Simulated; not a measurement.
# Sb started on an O site next to an O vacancy in rutile TiO2, 71 atoms, charge −1

Theory: DFT, PBEsol, PAW, plane waves.

Command:

```sh
dft run in.yaml --threads 8 --pin off --max-ram 118750MiB --runs-dir r --events-out ev --progress --plain --backend cuda --devices 0, --max-vram 170GiB
```

The input less its lattice and atoms (starting moments on atoms near the defect: 2 μB in all):

```yaml
crystal:
  symmetry: { detect: false }
kpoints:
  mp_grid: { grid: [1, 1, 1], shift: [0.25, 0.25, 0.25] }
hamiltonian:
  xc: pbesol
total_charge: -1
magnetization:
  spin_polarized: true
scf:
  occupations: { method: fermi_dirac, width: 0.01 }
relax:
  f_tol: 0.03
  max_steps: 80
  escape_saddle: false
  adjacent_minimum: "off"
output:
  forces: true
  eigenvalues: true
  populations: true
  charged_corrections: { epsilon: 100 }
```

Start:

```xyz
71
Lattice="9.1828 0.0000 0.0000 0.0000 9.1828 0.0000 0.0000 0.0000 8.8166" Properties=species:S:1:pos:R:3 pbc="T T T"
Ti    9.1565    9.1778    0.0095
Ti    0.0002    0.0044    2.9348
Ti    0.0218    0.0042    5.8726
Ti    0.0084    4.5472    0.0008
Ti    9.1811    4.5651    2.9414
Ti    9.1755    4.5756    5.9205
Ti    4.5888    0.0190    8.8075
Ti    4.5962    9.1306    2.9278
Ti    4.6287    0.0080    5.9019
Ti    4.6384    4.5828    8.7930
Ti    4.6100    4.5752    2.9478
Ti    4.5675    4.6233    5.8614
Ti    2.3177    2.2826    1.4411
Ti    2.3064    2.3010    4.3883
Ti    2.2939    2.2957    7.3273
Ti    2.2703    6.8857    1.4813
Ti    2.2820    6.8888    4.3906
Ti    2.2829    6.8573    7.3710
Ti    6.8998    2.3204    1.4954
Ti    6.8893    2.2729    4.4011
Ti    6.8809    2.2783    7.3250
Ti    6.8718    6.9299    1.4691
Ti    6.8886    6.9070    4.4112
Ti    6.8919    6.8627    7.3818
O     1.4198    1.4020    0.0083
O     1.3896    1.4029    2.9472
O     1.3913    1.4319    5.8739
O     1.4070    5.9795    8.7967
O     1.4329    6.0008    2.9487
O     1.3794    5.9842    5.8612
O     5.9689    1.4133    8.8156
O     6.0279    1.4255    2.9486
O     6.0071    1.4016    5.8649
O     6.0002    5.9876    8.8109
O     5.9769    5.9731    2.9461
O     6.0056    5.9920    5.8694
O     3.2107    3.1556    0.0121
O     3.1906    3.1631    2.9358
O     3.1799    3.2111    5.8933
O     3.2059    7.7733    8.7752
O     3.1966    7.8014    2.9570
O     3.1924    7.7976    5.8533
O     7.8161    3.1818    8.7897
O     7.7998    3.2077    2.9226
O     7.7866    3.1920    5.8582
O     7.7891    7.7678    8.8064
O     7.7756    7.8251    2.9183
O     7.7699    7.7949    5.8413
O     0.9504    3.6926    1.4711
O     0.8946    3.7023    4.3791
O     0.8983    3.7221    7.3153
O     0.8774    8.3158    1.4541
O     0.9201    8.2920    4.3702
O     0.9108    8.2777    7.3842
O     5.5199    3.6988    1.4620
O     5.4681    3.6906    7.4015
O     5.4845    8.2953    1.4620
O     5.5326    8.3004    4.4098
O     5.4954    8.2906    7.3442
O     3.6751    0.8806    1.4628
O     3.7109    0.8742    4.4016
O     3.7237    0.8943    7.3558
O     3.7104    5.4920    1.4672
O     3.6923    5.5217    7.3289
O     8.2915    0.9059    1.4798
O     8.2881    0.9177    4.4320
O     8.2778    0.8742    7.3869
O     8.2690    5.4453    1.4836
O     8.3082    5.4795    4.4151
O     8.2963    5.5355    7.3204
Sb    5.5225    3.7136    4.4337
```

Steps:

```json
{"step": "start", "energy less the first (eV)": "0.000", "largest force component (eV/Å)": "15.712"}
{"step": "1", "energy less the first (eV)": "-7.504", "largest force component (eV/Å)": "5.977"}
{"step": "2", "energy less the first (eV)": "-10.668", "largest force component (eV/Å)": "1.748"}
{"step": "3", "energy less the first (eV)": "-11.587", "largest force component (eV/Å)": "0.658"}
{"step": "4", "energy less the first (eV)": "-12.068", "largest force component (eV/Å)": "0.837"}
{"step": "5", "energy less the first (eV)": "-12.489", "largest force component (eV/Å)": "0.767"}
{"step": "6", "energy less the first (eV)": "-12.815", "largest force component (eV/Å)": "0.567"}
{"step": "7", "energy less the first (eV)": "-12.949", "largest force component (eV/Å)": "0.498"}
{"step": "8", "energy less the first (eV)": "-12.993", "largest force component (eV/Å)": "0.641"}
{"step": "9", "energy less the first (eV)": "-13.072", "largest force component (eV/Å)": "0.660"}
{"step": "10", "energy less the first (eV)": "-13.195", "largest force component (eV/Å)": "0.351"}
{"step": "11", "energy less the first (eV)": "-13.259", "largest force component (eV/Å)": "0.250"}
{"step": "12", "energy less the first (eV)": "-13.295", "largest force component (eV/Å)": "0.175"}
{"step": "13", "energy less the first (eV)": "-13.328", "largest force component (eV/Å)": "0.090"}
{"step": "14", "energy less the first (eV)": "-13.332", "largest force component (eV/Å)": "0.192"}
{"step": "15", "energy less the first (eV)": "-13.336", "largest force component (eV/Å)": "0.063"}
{"step": "16", "energy less the first (eV)": "-13.338", "largest force component (eV/Å)": "0.171"}
{"step": "17", "energy less the first (eV)": "-13.343", "largest force component (eV/Å)": "0.064"}
{"step": "18", "energy less the first (eV)": "-13.350", "largest force component (eV/Å)": "0.099"}
{"step": "19", "energy less the first (eV)": "-13.378", "largest force component (eV/Å)": "0.393"}
{"step": "20", "energy less the first (eV)": "-13.446", "largest force component (eV/Å)": "0.709"}
{"step": "21", "energy less the first (eV)": "-13.635", "largest force component (eV/Å)": "0.597"}
{"step": "22", "energy less the first (eV)": "-13.974", "largest force component (eV/Å)": "0.490"}
{"step": "23", "energy less the first (eV)": "-14.284", "largest force component (eV/Å)": "0.395"}
{"step": "24", "energy less the first (eV)": "-14.367", "largest force component (eV/Å)": "0.491"}
{"step": "25", "energy less the first (eV)": "-14.483", "largest force component (eV/Å)": "0.252"}
{"step": "26", "energy less the first (eV)": "-14.491", "largest force component (eV/Å)": "0.409"}
{"step": "27", "energy less the first (eV)": "-14.501", "largest force component (eV/Å)": "0.171"}
{"step": "28", "energy less the first (eV)": "-14.511", "largest force component (eV/Å)": "0.042"}
{"step": "29", "energy less the first (eV)": "-14.511", "largest force component (eV/Å)": "0.031"}
{"step": "30", "energy less the first (eV)": "-14.512", "largest force component (eV/Å)": "0.016"}
```

End:

```
Ti O Sb
1.0
     9.18283    0.00000    0.00000
     0.00000    9.18283    0.00000
     0.00000    0.00000    8.81661
Ti O Sb
24 46 1
Direct
  0.99350 0.99485 0.99648
  0.00027 0.99695 0.32959
  0.00096 0.00107 0.67488
  0.00798 0.50456 0.99409
  0.98419 0.50748 0.33292
  0.01807 0.49408 0.66478
  0.50750 0.00347 0.99686
  0.51095 0.00390 0.33401
  0.51363 0.99267 0.67002
  0.51279 0.48394 0.00383
  0.27975 0.49975 0.31665
  0.43026 0.57247 0.66918
  0.24494 0.22655 0.16108
  0.25470 0.23475 0.50776
  0.26584 0.25695 0.83274
  0.25960 0.77031 0.15914
  0.25104 0.77578 0.49592
  0.24535 0.74404 0.84058
  0.75756 0.24797 0.16064
  0.76753 0.23550 0.50263
  0.74983 0.26275 0.83052
  0.74888 0.74947 0.16570
  0.75893 0.75675 0.50400
  0.74796 0.73591 0.83153
  0.15348 0.14938 0.99331
  0.14743 0.15094 0.33963
  0.15193 0.15523 0.67221
  0.14377 0.66310 0.00984
  0.15039 0.66452 0.33642
  0.18593 0.63486 0.65926
  0.65432 0.15616 0.99916
  0.65174 0.15758 0.33663
  0.65352 0.15838 0.66446
  0.65075 0.64871 0.00865
  0.66640 0.64785 0.33848
  0.63047 0.64827 0.65668
  0.35912 0.33455 0.01037
  0.36840 0.31590 0.33847
  0.35561 0.36557 0.66206
  0.35185 0.85444 0.99450
  0.36357 0.84406 0.33460
  0.38093 0.80739 0.66287
  0.85715 0.34750 0.00526
  0.85865 0.34437 0.33373
  0.85796 0.34553 0.66112
  0.85369 0.84035 0.99648
  0.85689 0.84420 0.33438
  0.85116 0.84338 0.67627
  0.12157 0.41103 0.17864
  0.12420 0.41333 0.48420
  0.11111 0.40189 0.83848
  0.10409 0.90905 0.16751
  0.10080 0.90500 0.50478
  0.10346 0.89959 0.82795
  0.60602 0.40313 0.18116
  0.60713 0.40355 0.84288
  0.60849 0.90518 0.16781
  0.61262 0.90688 0.49629
  0.60470 0.89680 0.83883
  0.40031 0.08580 0.16768
  0.39850 0.08276 0.50963
  0.40735 0.09536 0.82501
  0.38192 0.59457 0.17130
  0.39046 0.59594 0.87502
  0.90019 0.09327 0.16705
  0.90293 0.09024 0.50078
  0.90192 0.09743 0.83573
  0.90477 0.59665 0.16343
  0.90719 0.59700 0.50997
  0.90539 0.59189 0.82639
  0.56892 0.45875 0.40267
```

Self-consistency was reached.

Time: 74 s of wall time on one NVIDIA GB200 with 8 processor threads, on a host shared with other runs; peak host memory 2.4 GiB.

Q: How much energy did the relaxation gain, and which atom moved most?

A: 14.51 eV in 30 steps, from a start with small random displacements; atom 11 (Ti) moved 2.05 Å, the median atom 0.12 Å (drift of the whole cell removed).

The moment started at 2 μB and ended at 2.0 μB; no other spin state is shown. The program warned that the state may not be the lowest. The one k point has no symmetry partners, which can distort the end along one axis.
